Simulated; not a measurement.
Method: DFT PBE, scalar-relativistic, plane waves, PAW. All cells share a 420 eV cutoff and Γ-centred k meshes spaced at most about 0.3 Å⁻¹ (about 0.25 or finer for metals, 2π included). Spin is collinear.

All energies are static (0 K, no zero-point motion).

Two forms of ZrVTe3 were relaxed alike.

A. (parallel moments up to 3.6 μB, with smaller opposite ones on Te)

```yaml
crystal:
  lattice:
    - [5.57441, 0.00000, 0.00000]
    - [0.00000, 5.57441, 0.00000]
    - [0.00000, 0.00000, 5.57441]
  atoms:
    - { symbol: Zr, position: [0.50000, 0.50000, 0.50000] }
    - { symbol: V, position: [0.00000, 0.00000, 0.00000] }
    - { symbol: Te, position: [0.00000, 0.50000, 0.50000] }
    - { symbol: Te, position: [0.50000, 0.00000, 0.50000] }
    - { symbol: Te, position: [0.50000, 0.50000, 0.00000] }
```

B. (parallel moments up to 1.8 μB, small opposite ones on other atoms)

```yaml
crystal:
  lattice:
    - [5.21253, 0.00000, 0.00000]
    - [0.00000, 5.21253, 0.00000]
    - [0.00000, 0.00000, 5.21253]
  atoms:
    - { symbol: Zr, position: [0.50000, 0.50000, 0.50000] }
    - { symbol: V, position: [0.00000, 0.00000, 0.00000] }
    - { symbol: Te, position: [0.00000, 0.00000, 0.50000] }
    - { symbol: Te, position: [0.50000, 0.00000, 0.00000] }
    - { symbol: Te, position: [0.00000, 0.50000, 0.00000] }
```

Question: Which arrangement of the elements on these sites is preferred, and by what margin?

Answer: B is lower, by 48 meV/atom. The two share one framework of sites and differ in which element sits where. A has the cubic perovskite type, space group Pm-3m (No. 221), 34.6 Å³/atom and no gap on its mesh; B has the cubic perovskite type, space group Pm-3m (No. 221), 28.3 Å³/atom and no gap. Counting Te atoms around V and Zr (those within 1.25 times the shortest such distance or 1.15 times the sum of covalent radii, 1.27 where that leaves under three; the shortest distance is added where it exceeds 1.18 times the sum of covalent radii), A has Zr 6, V 12 from 3.9 Å and B has Zr 12, V 6. The denser one is the lower, and pressure would at first widen the difference. Even the lower one lies +0.30 eV/atom against the reference forms of the elements (uncorrected), so neither is stable at this level. In A, Zr has 6 Te at 2.79 Å; around V lie 12 Te at 3.94 Å; around Te lie 2 Zr at 2.79 Å, 4 V at 3.94 Å and 8 Te at 3.94 Å. In B, Zr has 12 Te at 3.69 Å; V has 6 Te at 2.61 Å; around Te lie 2 V at 2.61 Å, 4 Zr at 3.69 Å and 8 Te at 3.69 Å. Both come from invented guesses. The lowest form computed isn't among them: it has space group P2_1/m (No. 11), 29.0 Å³/atom and lies 0.88 eV/atom below the best shown.

These runs have no spin–orbit coupling, which can matter for Te. The magnetic state reached may not be the lowest.
